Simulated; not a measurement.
**What strain does to CdBr₂ (fluorite)**

CdBr₂ built on the fluorite prototype, relaxed with r2SCAN in a PAW code. It is cubic, Fm-3m (No. 225); conventional cell a = 6.941 Å, 27.86 Å³ an atom. Around Cd lie 8 Br at 3.01 Å; around Br lie 4 Cd at 3.01 Å.

The axes x, y and z are those of this cell:
```
CELL_PARAMETERS angstrom
0.00000 3.47043 3.47043
3.47043 0.00000 3.47043
3.47043 3.47043 0.00000
ATOMIC_POSITIONS crystal
Cd 0.00000 0.00000 0.00000
Br 0.25000 0.25000 0.25000
Br 0.75000 0.75000 0.75000
```

Unstrained: The PBE gap is indirect, 0.314 eV (X to Γ), below the direct gap of 1.230 eV at Γ. With r2SCAN the valence top lies at X and the conduction bottom at Γ, 0.925 eV higher; the smallest vertical gap, at Γ, is 1.854 eV. HSE06 gives an indirect gap of 1.408 eV, from X to Γ; the least direct gap is 2.394 eV at Γ. Meshes: PBE 6×6×6, r2SCAN 6×6×6, HSE06 4×4×4. Strains are changes of length per length. After each strain the atoms were relaxed again with r2SCAN within the symmetry that the strain leaves, so tilts or polar shifts that break it weren't tested; points keep the names that they have in the unstrained zone. Simulation only: spin-unpolarised, and no claim that this is the phase found in nature.

Changes of the least gap in eV (an overlap counts as a negative gap):
```csv
strain,volume change (%),space group,PBE,r2SCAN,HSE06,"energy rise, r2SCAN (meV/atom)"
uniaxial -4.33 % along z,-4.3,I4/mmm,-0.169,-0.165,-0.159,19.9
"biaxial +1.6 % in x and y, z held",+3.2,I4/mmm,-0.158,-0.176,-0.177,5.3
uniaxial +2.95 % along [111],+3.0,R-3m,-0.048,-0.062,-0.063,1.4
```

Uniaxial -4.33 % along z, other directions held. HSE06: the gap goes from 1.408 to 1.249 eV (-0.159 eV). Stress change with r2SCAN, compression positive: xx +0.69, yy +0.69, zz +5.63 GPa.

Biaxial +1.6 % in x and y, z held. HSE06: the gap goes from 1.408 to 1.231 eV (-0.177 eV). Stress change with r2SCAN, compression positive: xx -1.80, yy -1.80, zz -0.36 GPa.

Uniaxial +2.95 % along [111], other directions held. HSE06: the gap goes from 1.408 to 1.345 eV (-0.063 eV). Stress change with r2SCAN, compression positive: xx -1.20, yy -1.20, zz -1.20, xy +0.36, xz +0.36, yz +0.36 GPa.

Spin-orbit coupling is left out.

The meshes of the hybrids are coarse, so their gaps aren't converged to the digits shown.

Wall time of the runs with 3 atoms in the input: PBE single point (4 runs), 1.1 to 8 s each; r2SCAN single point (4 runs), 2.7 to 15 s each; HSE06 single point (4 runs), 21 s to 3.9 min each. They ran on 2 to 4 threads (processor not recorded). The times give a sense of scale, and aren't a controlled comparison. The program was a development build.
